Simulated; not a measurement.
Na₂S (antifluorite), relaxed with r2SCAN in a plane-wave code: space group Fm-3m (No. 225), cubic; conventional cell a = 6.511 Å, 23.00 Å³ an atom. Around S lie 8 Na at 2.82 Å; around Na lie 4 S at 2.82 Å. The cell was then strained (x, y and z are the cube axes), with the atoms relaxed again; stress is positive in compression. The values are computed, spin-unpolarised, and not measurements.

- Uniaxial +1.0 % along x, other directions held: r2SCAN's stress changes by -0.57 GPa along the strain and -0.16 GPa across it.
- Isotropic -1.07 % on every length: the pressure changes by +1.06 GPa, and the HSE06 gap (Γ) goes from 3.526 to 3.647 eV.
- Uniaxial strain of +1.5 % along [111], atoms relaxed: the xy stress changes by -0.189 GPa.

**Estimate C₁₁, C₁₂ and the bulk modulus from the uniaxial step.** With compression positive, C₁₁ ≈ −Δσ∥/ε = (+0.57)/(+0.0100) = 57 GPa and C₁₂ ≈ (+0.16)/(+0.0100) = 16 GPa; B = (C₁₁ + 2C₁₂)/3 = 30 GPa. A one-sided step carries third-order terms: it reads low by some per cent.

**What bulk modulus does the isotropic step give?** Δ ln V = 3 ln(0.9893) = -0.0323, so B ≈ −ΔP/Δ ln V = 33 GPa, against 30 GPa from C₁₁ and C₁₂; one-sided steps of finite size carry third-order terms.

**Give the volume deformation potential of that gap and its pressure coefficient.** a_V = ΔE_g/Δ ln V = (+0.121)/(-0.0323) = -3.75 eV; dE_g/dP = −a_V/B = +114 meV/GPa, with HSE06's gap and r2SCAN's modulus.

**Estimate C₄₄.** A strain ε along [111] has ε_xy = ε/3 = +0.00500, an engineering shear of 2ε/3, so C₄₄ ≈ −Δσ_xy/(2ε/3) = 19 GPa, atoms relaxed.

Wall time of the runs with 3 atoms in the input: r2SCAN single point (4 runs), 3.2 to 12 s each; HSE06 single point (2 runs), 51 s to 1.9 min each. They ran on 2 to 4 threads of Arm Neoverse N1 or Arm Neoverse V1 (where recorded). This isn't a like-for-like benchmark. Some hosts were shared with other jobs. The program was a development build.
